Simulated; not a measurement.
All numbers below come from DFT PBE, scalar-relativistic, plane waves, PAW. All cells share a 420 eV cutoff and Γ-centred k meshes spaced about 0.3 Å⁻¹ or finer (0.25 for metals, 2π included). No spin polarisation.

These are static total energies at zero pressure.

Two relaxed structures of TaAl₂F:

1.

```xyz
8
Lattice="2.9412 0.0000 0.0000 -1.4706 2.5471 0.0000 0.0000 0.0000 17.0313" Properties=species:S:1:pos:R:3 pbc="T T T"
Ta    0.0000    0.0000   11.9869
Ta    0.0000    0.0000    5.0444
Al    0.0000    1.6981   14.1916
Al    1.4706    0.8490    2.8397
Al    1.4706    0.8490    9.6711
Al    0.0000    1.6981    7.3603
F     1.4706    0.8490   15.4256
F     0.0000    1.6981    1.6057
```

2.

```xyz
4
Lattice="1.5124 0.8732 7.9869 -1.5124 0.8732 7.9869 0.0000 -1.7464 7.9869" Properties=species:S:1:pos:R:3 pbc="T T T"
Ta    0.0000    0.0000    0.0000
Al    0.0000    0.0000   10.1182
Al    0.0000    0.0000   13.8425
F     0.0000    0.0000   11.9803
```

Problem. Which form is favoured at zero pressure, and by what margin per atom?

Solution. Cell 2 is lower, by 8 meV/atom. Cell 1 has space group P-3m1 (No. 164), 15.9 Å³/atom and no gap on its mesh; cell 2 has space group R-3m (No. 166), 15.8 Å³/atom and no gap. Counting Al or Ta atoms around F (for each partner element, those within 1.25 times its shortest distance or 1.15 times the sum of covalent radii, where it is the nearest in units of that sum or under 1.3), cell 1 has F 3 and cell 2 has F 2. Both come from trial cells of a structure search.

For metals, differences of a few meV/atom aren't resolved. Spin–orbit coupling, which can matter for Ta, is left out. Trial moments fell under 0.15 μB along the way in P-3m1 and R-3m; another start might hold them. With atoms moved at random, cell 2 came back. Cell 1 had no clear such test and can be a saddle point.

Wall time of the runs, where recorded: PBE single point (4 runs, 4 to 8 atoms), 9.8 to 10 s each on one thread; PBE cell relaxation (2 runs, 4 to 8 atoms), 54 to 84 s each on one thread; PBE phonon run, 5.8 min on 3 threads. They ran on Intel Xeon Platinum 8259CL (Skylake/Cascade Lake). Launch command of the longest: `dft run input.yaml --threads 3 --pin off --max-ram 7680MiB --backend cpu --events-out ev --progress --plain --runs-dir out`. This isn't a like-for-like benchmark. The hosts were shared with other jobs. The program was a development build.
